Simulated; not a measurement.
## antiNiAs-structured AcAs

The computed numbers are results of PBE, scalar-relativistic (no spin polarisation) in a plane-wave PAW code at 600 eV, Γ-centred 10×10×6 mesh, 0.05 eV Gaussian smearing. The datasets are the program's generated set soft_2.

```cif
data_structure
_symmetry_space_group_name_H-M 'P 1'
_symmetry_Int_Tables_number 1
_cell_length_a 4.4288
_cell_length_b 4.4288
_cell_length_c 7.7469
_cell_angle_alpha 90.000
_cell_angle_beta 90.000
_cell_angle_gamma 120.000
_cell_volume 131.59
loop_
_atom_site_label
_atom_site_type_symbol
_atom_site_fract_x
_atom_site_fract_y
_atom_site_fract_z
_atom_site_occupancy
Ac1 Ac 0.33333 0.66667 0.25000 1
Ac2 Ac 0.66667 0.33333 0.75000 1
As1 As 0.00000 0.00000 0.00000 1
As2 As 0.00000 0.00000 0.50000 1
```

The structure was built from a prototype; whether the compound forms in it isn't claimed.

The geometry was relaxed with PBE and stays fixed; the gap of the first row includes a band path, the others are on their meshes. A negative pressure means that the level wants a smaller cell.

| level | k-mesh | gap (eV) | P (GPa) | f electrons (Löwdin) | rough cost (core-min) |
| --- | --- | --- | --- | --- | --- |
| PBE | 10×10×6 | metal | 0.0 | 0.42 | – |
| PBEsol | 10×10×6 | metal | -2.3 | 0.42 | 1.6 |
| PBE with spin–orbit coupling | 10×10×6 | metal | -0.2 | 0.40 | 11 |

Give the gap and the pressure for LDA (10×10×6).

Gap zero (metallic), pressure -3.6 GPa; cost about 90 core-seconds.

What do the gap and the pressure become under r²SCAN (10×10×6)?

Gap zero (metallic), pressure 0.2 GPa; cost about 2.2 core-minutes.

**Reading the ladder.**

To first order a pressure P at this geometry moves the equilibrium volume by ΔV/V ≈ P/B0, with B0 = 58 GPa from PBE's equation of state: PBE with spin–orbit coupling −0.18/57.7 = −0.3 %, about 32.8 Å³/atom; PBEsol −2.32/57.7 = −4.0 %, about 31.6 Å³/atom; LDA −3.62/57.7 = −6.3 %, about 30.8 Å³/atom (from 32.90). These are estimates, not relaxations, and those over 6 % overshoot where the cell shrinks, since it stiffens.

The pressures rise from LDA over PBEsol to PBE. The gradient terms favour an uneven density and so weaken the binding; PBEsol's are smaller than PBE's, and LDA has none.

Pressures are a third of the stress tensor's trace; costs are rough, on shared cores.
